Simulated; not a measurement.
# Relaxing an invented SrHf2O5 structure

The calculation used DFT PBE, scalar-relativistic, plane waves, PAW. Cutoff 420 eV, Gaussian smearing, Γ-centred meshes. Cell and atoms relax first on a coarse mesh, the cell is then made exact in the group found at 0.06 to 0.08 Å, and last on a converged mesh; the steps can't lower the symmetry of their start. No spin polarisation.

The guess for SrHf2O5 was proposed by analogy with related compounds (Cmmm, No. 65). Its size is a guess.

```xyz
8
Lattice="2.0250 -6.6750 0.0000 2.0250 6.6750 0.0000 0.0000 0.0000 4.0500" Properties=species:S:1:pos:R:3 pbc="T T T"
Sr    0.0000    0.0000    0.0000
Hf    2.0250   -2.2028    2.0250
Hf    2.0250    2.2027    2.0250
O     2.0250   -2.1360    0.0000
O     2.0250    4.4055    2.0250
O     2.0250   -4.4055    2.0250
O     2.0250    2.1360    0.0000
O     2.0250    0.0000    2.0250
```

Energies over the elements count from the elements' standard structures at the same level (O₂ as a molecule), with no fitted energy shifts.

Question: Which structure results?

Answer: The symmetry stays Cmmm (No. 65). The volume per atom grows by 2.8 %, from 13.7 to 14.1 Å³. The shortest distance goes from 2.03 Å (Hf–O) to 2.07 Å (Hf–O). Conventional cell: a = 4.103 Å, b = 13.384 Å, c = 4.098 Å. Around Sr lie 4 O at 2.71 Å, 4 O at 2.90 Å, 4 O at 3.16 Å and 8 Hf at 3.56 Å; Hf is surrounded by 5 O at 2.07–2.08 Å, 1 O at 2.21 Å, 2 Hf at 3.27 Å and 4 Sr at 3.56 Å; around O on a site of symmetry m2m lie 2 Hf at 2.07 Å, 2 O at 2.71 Å and 2 Sr at 2.71 Å; around O on a second site of symmetry m2m lie 2 Hf at 2.08 Å, 1 Hf at 2.21 Å, 2 O at 2.78 Å, 4 O at 2.97 Å, 2 Sr at 3.16 Å and 4 O at 3.16–3.24 Å; O on a site of symmetry mmm is surrounded by 2 Hf at 2.07 Å, 4 O at 2.71 Å and 4 Sr at 2.90 Å.

```
Sr Hf O
1.0
     2.05147   -6.69209    0.00000
     2.05147    6.69209    0.00000
     0.00000    0.00000    4.09784
Sr Hf O
1 2 5
Direct
  0.00000 0.00000 0.00000
  0.65496 0.34504 0.50000
  0.34504 0.65496 0.50000
  0.63245 0.36755 0.00000
  0.17989 0.82011 0.50000
  0.82011 0.17989 0.50000
  0.36755 0.63245 0.00000
  0.50000 0.50000 0.50000
```

Question: Give its energy and gap.

Answer:

- Formation energy: −3.288 eV/atom
- Gap on the 6×6×6 mesh of the 8-atom cell: 3.36 eV

A negative formation energy is needed for stability but isn't enough: competing phases decide.

The last run used Gaussian smearing of 0.02 eV. Spin–orbit coupling, which can matter for Hf, is left out. Kohn–Sham gaps at this level usually fall short of measured ones. A later test with randomly moved atoms led to a structure 6 meV/atom lower, so this end is a saddle point or a shallow minimum.

Of two of the runs behind this (PBE cell relaxation; inputs of 8 atoms), the shorter needed 8.8 s of wall time and the longer 39 s, on one thread of AMD EPYC 9R45 (Zen 5). Launch command: `dft run input.yaml --threads 1 --pin off --max-ram 2560MiB --backend cpu --events-out ev --progress --plain --runs-dir out`. The hosts were shared with other jobs. The program was a development build.
